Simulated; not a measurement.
Levels of theory for MgHgO2 (ordering on zincblende)

All numbers come from an electronic-structure code. (Calculated; non-magnetic; the phase may be known or hypothetical.)

MgHgO2, ordered on the zincblende lattice (P-4m2) with 4 atoms a cell, relaxed with r2SCAN. Space group P-4m2 (No. 115), tetragonal; conventional cell a = 3.388 Å, c = 5.039 Å, 14.46 Å³ an atom. Mg is surrounded by 4 O at 1.98 Å; O is surrounded by 2 Mg at 1.98 Å and 2 Hg at 2.26 Å; Hg is surrounded by 4 O at 2.26 Å.

```cif
data_structure
_symmetry_space_group_name_H-M 'P-4m2'
_symmetry_Int_Tables_number 115
_cell_length_a 3.3878
_cell_length_b 3.3878
_cell_length_c 5.0395
_cell_angle_alpha 90.000
_cell_angle_beta 90.000
_cell_angle_gamma 90.000
_cell_volume 57.84
loop_
_atom_site_label
_atom_site_type_symbol
_atom_site_symmetry_multiplicity
_atom_site_Wyckoff_symbol
_atom_site_fract_x
_atom_site_fract_y
_atom_site_fract_z
_atom_site_occupancy
Mg1 Mg 1 a 0.00000 0.00000 0.00000 1
O1 O 2 g 0.00000 0.50000 0.20232 1
Hg1 Hg 1 c 0.50000 0.50000 0.50000 1
```

Relaxed lattice by functional, symmetry kept:

| functional | k mesh | a (Å) | c (Å) | volume (Å³/atom) |
| --- | --- | --- | --- | --- |
| PBE | 8×8×6 | 3.447 | 5.053 | 15.01 |
| r2SCAN | 6×6×4 | 3.388 | 5.039 | 14.46 |

On this one geometry the levels give:

| level | k mesh | gap (eV) | kind | edges | least direct gap (eV) | rough cost |
| --- | --- | --- | --- | --- | --- | --- |
| PBE | 8×8×6 | 0.02 | direct | Γ | 0.02 | 15 core-seconds |
| PBE+SOC | 8×8×6 | 0.06 | direct | Γ | 0.06 | 60 core-seconds |
| r2SCAN | 8×8×6 | 0.31 | direct | Γ | 0.31 | 28 core-seconds |
| HSE06 | 6×6×4 | 1.21 | direct | Γ | 1.21 | 3 core-minutes |

All runs use a smearing of 0.02 eV.
Wave cutoffs: 420 eV, 500 eV (r2SCAN). Gaps under 0.1 eV (PBE, PBE+SOC) can't be told from a closed one: the bands may be in normal order or already inverted, which a gap's size doesn't show.
Costs come from shared machines and give only the order; PBE's includes the band path. The runs had 2 threads of Arm Neoverse V1, on a shared host.

HSE06 gives a direct gap of 1.21 eV at Γ. Spin-orbit coupling changes the PBE gap by +0.04 eV, to 0.06 eV. With so small a gap spin-orbit coupling can invert the bands, which the size of the gap doesn't show: the edges may have crossed and parted again.

All these functionals give a gap of the same kind, direct.

Only the levels marked +SOC include spin-orbit coupling.

The meshes of the hybrids are coarse, so their gaps aren't converged to the digits shown.
